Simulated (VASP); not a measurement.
# PbF₂: deformation potentials

PbF₂, Fm-3m (no. 225), 3 atoms in the cell. PBE, deformation potentials by finite strains; PAW potentials Pb_d, F (PBE set).

Variation: hydrostatic, xx deformation; Step (strain; for the hydrostatic kind the relative change of volume): 0.01; Strains: hydrostatic, xx.

## Input

INCAR.step1:
```
SYSTEM = PbF2
ALGO = Normal ; EDIFF = 1E-8
EDIFFG = -0.001 ; EFERMI = MIDGAP
ENCUT = 520 ; GGA = PE
IBRION = 2 ; ISIF = 3
ISMEAR = 0 ; LASPH = .TRUE.
LCHARG = .FALSE. ; LREAL = .FALSE.
LWAVE = .FALSE. ; NELM = 100
NSW = 60 ; PREC = Accurate
SIGMA = 0.01
```

INCAR.step2, as INCAR.step1 but for:
```
- EDIFFG = -0.001
- IBRION = 2
- ISIF = 3
- NSW = 60
+ ISYM = 0
+ NBANDS = 22
```

INCAR.step3, as INCAR.step2 but for:
```
- ISYM = 0
- NBANDS = 22
+ EDIFFG = -0.001
+ IBRION = 2
+ ISIF = 2
+ NSW = 40
```

INCAR.step4, as INCAR.step3 but for:
```
- EDIFFG = -0.001
- IBRION = 2
- ISIF = 2
- NSW = 40
+ ICORELEVEL = 1
+ NBANDS = 22
```

KPOINTS.step1:
```
k-points
0
Gamma
  9 9 9
```

KPOINTS.step2:
```
k-points
0
Gamma
  8 8 8
```

KPOINTS.step3:
```
k-points
0
Gamma
  7 7 7
```

KPOINTS_OPT:
```
Gamma, valence top, conduction bottom
7
Reciprocal
 0.0000000000  0.0000000000  0.0000000000 1
-0.2500000000  0.5000000000  0.2500000000 1
 0.2500000000 -0.2500000000  0.5000000000 1
 0.5000000000  0.2500000000 -0.2500000000 1
 0.5000000000  0.5000000000  0.0000000000 1
 0.0000000000  0.5000000000  0.5000000000 1
 0.5000000000  0.0000000000  0.5000000000 1
```

POSCAR.step1:
```
PbF2
1.0
    0.0000000000      2.9636600000      2.9636600000
    2.9636600000      0.0000000000      2.9636600000
    2.9636600000      2.9636600000      0.0000000000
Pb F
1 2
Direct
    0.0000000000      0.0000000000      0.0000000000
    0.7500000000      0.7500000000      0.7500000000
    0.2500000000      0.2500000000      0.2500000000
```

POSCAR.step2:
```
Pb F
 1.0000000000000000
     0.0000000000000000    2.9962251469565517    2.9962251469565517
     2.9962251469565517   -0.0000000000000000    2.9962251469565517
     2.9962251469565517    2.9962251469565517    0.0000000000000000
 Pb  F
   1   2
Direct
  0.0000000000000000  0.0000000000000000 -0.0000000000000000
  0.7500000000000001  0.7500000000000001  0.7500000000000001
  0.2500000000000000  0.2500000000000000  0.2500000000000000
```

POSCAR.step3:
```
Pb F
 1.0000000000000000
     0.0000000000000000    2.9862543570154760    2.9862543570154760
     2.9862543570154760   -0.0000000000000000    2.9862543570154760
     2.9862543570154760    2.9862543570154760    0.0000000000000000
 Pb  F
   1   2
Direct
  0.0000000000000000  0.0000000000000000 -0.0000000000000000
  0.7500000000000001  0.7500000000000001  0.7500000000000001
  0.2500000000000000  0.2500000000000000  0.2500000000000000
```

POSCAR.step4:
```
Pb F
   1.00000000000000
     0.0000000000000000    2.9862543570154760    2.9862543570154760
     2.9862543570154760    0.0000000000000000    2.9862543570154760
     2.9862543570154760    2.9862543570154760    0.0000000000000000
  Pb              F
     1     2
Direct
     0.0000000000000000    0.0000000000000000    0.0000000000000000
     0.7500000000000000    0.7500000000000000    0.7500000000000000
     0.2500000000000000    0.2500000000000000    0.2500000000000000
```

POSCAR.step5:
```
Pb F
 1.0000000000000000
     0.0000000000000000    3.0062292283189742    3.0062292283189742
     3.0062292283189742   -0.0000000000000000    3.0062292283189742
     3.0062292283189742    3.0062292283189742    0.0000000000000000
 Pb  F
   1   2
Direct
  0.0000000000000000  0.0000000000000000 -0.0000000000000000
  0.7499999999999999  0.7499999999999999  0.7500000000000001
  0.2500000000000000  0.2500000000000000  0.2500000000000000
```

POSCAR.step6:
```
Pb F
   1.00000000000000
     0.0000000000000000    3.0062292283189742    3.0062292283189742
     3.0062292283189742    0.0000000000000000    3.0062292283189742
     3.0062292283189742    3.0062292283189742    0.0000000000000000
  Pb              F
     1     2
Direct
     0.0000000000000000    0.0000000000000000    0.0000000000000000
     0.7500000000000000    0.7500000000000000    0.7500000000000000
     0.2500000000000000    0.2500000000000000    0.2500000000000000
```

POSCAR.step7:
```
Pb F
 1.0000000000000000
     0.0000000000000000    2.9962251469565517    2.9962251469565517
     2.9662628954869863    0.0000000000000000    2.9962251469565517
     2.9662628954869863    2.9962251469565517    0.0000000000000000
 Pb  F
   1   2
Direct
  0.0000000000000000  0.0000000000000000  0.0000000000000000
  0.7500000000000001  0.7500000000000001  0.7500000000000000
  0.2500000000000001  0.2500000000000000  0.2500000000000000
```

POSCAR.step8:
```
Pb F
   1.00000000000000
     0.0000000000000000    2.9962251469565517    2.9962251469565517
     2.9662628954869863    0.0000000000000000    2.9962251469565517
     2.9662628954869863    2.9962251469565517    0.0000000000000000
  Pb              F
     1     2
Direct
     0.0000000000000000    0.0000000000000000    0.0000000000000000
     0.7500000000000000    0.7500000000000000    0.7500000000000000
     0.2500000000000000    0.2500000000000000    0.2500000000000000
```

POSCAR.step9:
```
Pb F
 1.0000000000000000
     0.0000000000000000    2.9962251469565517    2.9962251469565517
     3.0261873984261172    0.0000000000000000    2.9962251469565517
     3.0261873984261172    2.9962251469565517    0.0000000000000000
 Pb  F
   1   2
Direct
  0.0000000000000000  0.0000000000000000 -0.0000000000000000
  0.7500000000000001  0.7500000000000001  0.7500000000000001
  0.2500000000000000  0.2500000000000000  0.2500000000000000
```

POSCAR.step10:
```
Pb F
   1.00000000000000
     0.0000000000000000    2.9962251469565517    2.9962251469565517
     3.0261873984261172    0.0000000000000000    2.9962251469565517
     3.0261873984261172    2.9962251469565517    0.0000000000000000
  Pb              F
     1     2
Direct
     0.0000000000000000    0.0000000000000000    0.0000000000000000
     0.7500000000000000    0.7500000000000000    0.7500000000000000
     0.2500000000000000    0.2500000000000000    0.2500000000000000
```

Commands (each step's output is kept before the next begins):
```
cat potpaw_PBE.64/Pb_d/POTCAR potpaw_PBE.64/F/POTCAR > POTCAR
cp INCAR.step1 INCAR
cp KPOINTS.step1 KPOINTS
cp POSCAR.step1 POSCAR
mpirun -np 2 vasp_std > vasp.out
cp CONTCAR POSCAR
cp INCAR.step2 INCAR
cp KPOINTS.step2 KPOINTS
cp POSCAR.step2 POSCAR
mpirun -np 2 vasp_std > vasp.out
cp INCAR.step3 INCAR
cp KPOINTS.step3 KPOINTS
cp POSCAR.step3 POSCAR
mpirun -np 2 vasp_std > vasp.out
cp INCAR.step4 INCAR
cp POSCAR.step4 POSCAR
mpirun -np 2 vasp_std > vasp.out
cp INCAR.step3 INCAR
cp POSCAR.step5 POSCAR
mpirun -np 2 vasp_std > vasp.out
cp INCAR.step4 INCAR
cp POSCAR.step6 POSCAR
mpirun -np 2 vasp_std > vasp.out
cp INCAR.step3 INCAR
cp POSCAR.step7 POSCAR
mpirun -np 2 vasp_std > vasp.out
cp INCAR.step4 INCAR
cp POSCAR.step8 POSCAR
mpirun -np 2 vasp_std > vasp.out
cp INCAR.step3 INCAR
cp POSCAR.step9 POSCAR
mpirun -np 2 vasp_std > vasp.out
cp INCAR.step4 INCAR
cp POSCAR.step10 POSCAR
mpirun -np 2 vasp_std > vasp.out
```

## Result

- Gap deformation potential per relative change of volume (eV): -0.01
- The same for the direct gap at Gamma per relative change of volume (eV): -7.24
- Gap deformation potential per strain xx, mean over the states that are equal without strain (eV): -0.02
- The same for the direct gap at Gamma per strain xx, mean over the states that are equal without strain (eV): -7.25

Shift of the valence top, mean over its states that are equal at rest, against the deepest core levels (eV):

| k point | per relative change of volume | per strain xx |
|---|---|---|
| -0.250 0.500 0.250 | -3.00 | -2.00 |
| 0.250 -0.250 0.500 | -3.00 | -2.00 |
| 0.500 0.250 -0.250 | -3.00 | -4.99 |

Shift of the conduction bottom, mean over its states that are equal at rest, against the deepest core levels (eV):

| k point | per relative change of volume | per strain xx |
|---|---|---|
| 0.500 0.500 0.000 | -3.02 | -3.96 |
| 0.000 0.500 0.500 | -3.02 | -1.15 |
| 0.500 0.000 0.500 | -3.02 | -3.96 |

Limits: Runs without spin-orbit coupling miss its shifts and splittings of the bands, which are large with heavy elements; shifts of single edges take the deepest core levels as the reference, which a strain moves a little too.

VASP 6.6.1 took 443 s on 2 cores (Intel Xeon Platinum 8259CL @ 2.50GHz (Skylake/Cascade Lake)), a shared host.
